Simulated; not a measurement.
The elements of this relaxed trial crystal are hidden behind letters.

```
lattice vectors (Å)
   4.4519    0.0000    0.0000
   0.0000    2.8876    0.0000
  -0.3956    0.0000    8.7214
fractional positions
X 0.9383 0.0000 0.4936
X 0.5897 0.0000 0.8182
X 0.5953 0.0000 0.1444
X 0.0731 0.5000 0.6916
Z 0.0894 0.5000 0.9908
Z 0.4389 0.5000 0.3754
Q 0.1229 0.5000 0.5079
Q 0.3709 0.5000 0.8065
Q 0.4060 0.5000 0.1469
Q 0.8621 0.0000 0.6907
Q 0.7885 0.0000 0.9905
Q 0.7249 0.0000 0.3434
```

Level of theory: DFT PBE, scalar-relativistic, plane waves, PAW. Settings of the last relaxation (12-atom cell): 420 eV, 6×8×4 k points, Gaussian smearing of 0.02 eV, no spin polarisation.

| Property | Result |
| --- | --- |
| Space group | Pm (No. 6) |
| Conventional cell | a = 4.452 Å, b = 2.888 Å, c = 8.730 Å, β = 92.6° |
| Volume per atom | 9.34 Å³ |
| Density | 3.89 g/cm³ |
| Energy over the elements | −2.132 eV/atom |
| Gap on the 6×8×4 mesh of the 12-atom cell | 2.95 eV |

Energies are uncorrected and count from the elements' standard states at the same level.

Task: X is an s-block element of period 2, Z is a d-block element of period 4 and Q is a p-block element of period 2. Which elements are they?

Result: X = Be, Z = Zn, Q = O, so the formula is Be2ZnO3. Density times volume gives a mean mass of 3.89 × 9.34/1.6605 = 21.9 u per atom, and this set has 21.9 u. Among the elements that the hints allow, noble gases aside, only these give it. Be on its first site has 3 O at 1.58–1.66 Å and 1 O at 1.77 Å; around Zn on its first site lie 4 O at 1.92–2.08 Å; O on its first site has 3 Be at 1.63–1.66 Å and 1 Zn at 1.86 Å; 9 more sites not described.

Kohn–Sham gaps at this level usually fall short of measured ones. This cell was reached by moving the atoms of another relaxed cell at random and relaxing again, last within the group found; it had no such test of its own. Another cell of Be2ZnO3 relaxed alike, in Cc, lies 33 meV/atom lower, so this cell isn't the stable form at this level.

Wall times with 12 atoms in the input, where recorded: PBE single point, 3 s; PBE cell relaxation (3 runs), 6.5 to 37 s each. They ran on one thread of AMD EPYC 9R45 (Zen 5). Launch command: `dft run input.yaml --threads 1 --pin off --max-ram 2560MiB --backend cpu --events-out ev --progress --plain --runs-dir out`. This isn't a like-for-like benchmark. The hosts were shared with other jobs. The program was a development build.
